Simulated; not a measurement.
All cells: G0W0@PBE, full frequency by contour deformation, hard PAW set made for 700 eV, band sums completed; response cutoff 200 eV, empty bands to 110 eV before completion, primitive cells on a 4×4×4 mesh, no spin-orbit coupling. Band edges are those of the mesh. The build that completes the sums treats q → 0 its own way. The mesh is coarse, the sums aren't at the basis limit and many cells are compressed or hypothetical, so the values aren't those of the ambient crystals.

Task: Which cell has the G0W0 gap between the Kohn-Sham band edges equal to 1.28 eV?
A.
```cif
data_structure
_symmetry_space_group_name_H-M 'P 1'
_symmetry_Int_Tables_number 1
_cell_length_a 2.8727
_cell_length_b 2.8727
_cell_length_c 2.8727
_cell_angle_alpha 60.000
_cell_angle_beta 60.000
_cell_angle_gamma 60.000
_cell_volume 16.76
loop_
_atom_site_label
_atom_site_type_symbol
_atom_site_fract_x
_atom_site_fract_y
_atom_site_fract_z
_atom_site_occupancy
Mg1 Mg 0.00000 0.00000 0.00000 1
O1 O 0.50000 0.50000 0.50000 1
```
B.
```yaml
crystal:
  lattice:
    - [0.00000, 2.42500, 2.42500]
    - [2.42500, 0.00000, 2.42500]
    - [2.42500, 2.42500, 0.00000]
  atoms:
    - { symbol: Os, position: [0.00000, 0.00000, 0.00000] }
    - { symbol: O, position: [0.25000, 0.25000, 0.25000] }
    - { symbol: O, position: [0.75000, 0.75000, 0.75000] }
```
C.
```
Ti O
1.0
     0.00000    2.33048    2.33048
     2.33048    0.00000    2.33048
     2.33048    2.33048    0.00000
Ti O
1 2
Cartesian
  0.0000 0.0000 0.0000
  1.1652 1.1652 1.1652
  3.4957 3.4957 3.4957
```
D.
```xyz
2
Lattice="0.0000 2.7155 2.7155 2.7155 0.0000 2.7155 2.7155 2.7155 0.0000" Properties=species:S:1:pos:R:3 pbc="T T T"
Si    0.0000    0.0000    0.0000
Si    1.3578    1.3578    1.3578
```

Result: D. The others: MgO 8.97 eV, TiO2 2.54 eV, OsO2 1.89 eV.

This ran on a trial build of the method. Model cells at fixed atoms, which needn't be the relaxed known crystals. OsO2: open d or f shells are treated without spin polarisation, so the state needn't be the lowest. The mesh overscreens Si strongly, which shrinks the G0W0 correction.
